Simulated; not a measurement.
Computed with DFT PBE, scalar-relativistic, plane waves, PAW. Cutoff 420 eV, Γ-centred meshes of about 0.25 Å⁻¹ or finer for metals and 0.3 Å⁻¹ for insulators (2π included), Gaussian smearing. No spin polarisation.

All energies are static (0 K, no zero-point motion).

Two forms of Sn3As were relaxed alike.

A.

```
CELL_PARAMETERS angstrom
3.99261 0.00000 0.00000
-1.99631 3.45770 0.00000
0.00000 0.00000 7.91522
ATOMIC_POSITIONS crystal
Sn 0.33333 0.66667 0.27959
Sn 0.66667 0.33333 0.72041
Sn 0.00000 0.00000 0.00000
As 0.00000 0.00000 0.50000
```

B.

```
CELL_PARAMETERS angstrom
2.04697 1.18182 7.47683
-2.04697 1.18182 7.47683
0.00000 -2.36364 7.47683
ATOMIC_POSITIONS crystal
Sn 0.25856 0.25856 0.25856
Sn 0.74144 0.74144 0.74144
Sn 0.50000 0.50000 0.50000
As 0.00000 0.00000 0.00000
```

Question: Which form is favoured at zero pressure, and by what margin per atom?

Answer: B is lower, by 34 meV/atom. A has space group P-3m1 (No. 164), 27.3 Å³/atom and no gap on its mesh; B has space group R-3m (No. 166), 27.1 Å³/atom and no gap. In A, Sn on a site of symmetry 3m is surrounded by 3 As at 2.89 Å and 3 Sn at 3.20 Å; Sn on a site of symmetry -3m has 6 Sn at 3.20 Å, 2 As at 3.96 Å and 6 Sn at 3.99 Å; As has 6 Sn at 2.89 Å and 2 Sn at 3.96 Å. In B, around Sn on a site of symmetry 3m lie 3 As at 2.90 Å and 3 Sn at 3.14 Å; around Sn on a site of symmetry -3m lie 6 Sn at 3.14 Å; As has 6 Sn at 2.90 Å. Both come from trial cells of a structure search.

In P-3m1, R-3m an odd number of electrons in the primitive cell allows no gap without spin; a larger cell or a magnetic state could open one. With atoms moved at random, B came back. A had no clear such test and can be a saddle point.

Wall-clock times, where recorded: PBE cell relaxation (2 runs, 4 atoms), 6.8 to 13 min each on one thread; PBE phonon run, 27 min on 3 threads. They ran on Intel Xeon at 2.5 GHz (Skylake/Cascade Lake). Launch command of the longest: `dft run input.yaml --threads 3 --pin off --max-ram 7680MiB --backend cpu --events-out ev --progress --plain --runs-dir out`. Each time covers all that its run computed. The hosts were shared, so the times are rough. The program was a development build.
